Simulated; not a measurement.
An ordered 4-atom cell of KYS2 on the rocksalt lattice (R-3m) (r2SCAN geometry), in the program:

```cif
data_structure
_symmetry_space_group_name_H-M 'R-3m:H'
_symmetry_Int_Tables_number 166
_cell_length_a 4.0438
_cell_length_b 4.0438
_cell_length_c 21.9387
_cell_angle_alpha 90.000
_cell_angle_beta 90.000
_cell_angle_gamma 120.000
_cell_volume 310.68
loop_
_atom_site_label
_atom_site_type_symbol
_atom_site_symmetry_multiplicity
_atom_site_Wyckoff_symbol
_atom_site_fract_x
_atom_site_fract_y
_atom_site_fract_z
_atom_site_occupancy
K1 K 3 a 0.00000 0.00000 0.00000 1
Y1 Y 3 b 0.33333 0.66667 0.16667 1
S1 S 6 c 0.00000 0.00000 0.23429 1
```

G0W0@PBE with 389 empty bands, a screening cutoff of 140 eV and a 4×4×4 mesh (PAW, contour deformation) gives 3.776 eV over the mesh points, from a PBE gap of 2.335 eV; it sums over 405 bands with 399 plane waves in the screening and a wave cutoff of 420 eV. The G0W0 figures hold for the stated bands, cutoff and mesh and aren't extrapolated. These are computed values for a spin-unpolarised cell that may be hypothetical; none is a measurement.

**Question.** Another run gave a Kohn-Sham gap of 2.335 eV and a G0W0 gap of 3.832 eV, summing over 731 bands with 695 plane waves in the screening and a wave cutoff of 420 eV. What was changed?

**Answer.** Empty bands 715, screening cutoff 210 eV. The counts of bands and plane waves show it.

**Question.** Estimate the gap with empty bands 168, screening cutoff 80 eV.

**Answer.** 3.650 eV (-0.126 eV), from a Kohn-Sham gap of 2.335 eV.

Cost: 3 timed runs behind this (inputs of 4 atoms) took 1.8 to 30 min of wall time each, on 2 threads of Arm Neoverse V2. Launch command: `dft run input.yaml --threads 2 --pin off --max-ram 3686MiB --backend cpu --events-out ev --progress --plain --runs-dir out`. The hosts were shared with other jobs. The program was a development build.
